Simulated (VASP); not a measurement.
The system is VS2.

```xyz
6
Lattice="-1.7321 3.0000 5.5884 3.4642 0.0000 5.5884 1.7321 3.0000 0.0000" Properties=species:S:1:pos:R:3 pbc="T T T"
V     0.0000    0.0000    0.0000
V     1.7321    3.0000    5.5884
S     3.4642    2.0000    6.9967
S     1.7321    5.0001    6.9967
S     1.7321    1.0000    4.1801
S     0.0000    4.0001    4.1801
```

The cell was built by a generator and isn't the measured one.

Base run:

```yaml
Program: VASP 6.6.1
Functional: PBE
Potentials_or_basis: VASP PAW PBE potentials, release 64 (V_sv, S)
Cutoff: 520 eV
k_mesh: 6 × 6 × 6
Occupations: fermi-dirac, width 0.05 eV
Spin: collinear spin, random start
Starting_moments: "[0.17, -0.62, 0.0, 0.0, 0.0, 0.0] μB"
Hubbard_terms: V d U = 3 eV
```

Its results: band gap on the k mesh none (metal or under the smearing width); pressure -4.3 GPa; net moment -2.02 μB per cell; site moments V -1.29, -1.30; S +0.14 μB; largest force 0.593 eV/Å.

The run is repeated on the same cell with these changes: spin from collinear spin, random start to collinear spin, antiferromagnetic start; moments at the start from [0.17, -0.62, 0.0, 0.0, 0.0, 0.0] to [2.0, -2.0, 0.0, 0.0, 0.0, 0.0]. What comes out?

Band gap on the k mesh none (metal or under the smearing width); pressure -3.9 GPa; net moment 0.00 μB per cell; site moments V +1.15, -1.15; S -0.04, +0.04 μB; largest force 0.578 eV/Å.

Time and hardware: of two timed runs behind this (PBE+U single point; inputs of 6 atoms), the shorter took 18 min of wall time and the longer 31 min, on one MPI rank of Intel Xeon Platinum 8259CL (Skylake/Cascade Lake). Launch command: `mpirun -np 1 vasp_std > vasp.out`. The hosts were shared, so the times are rough.
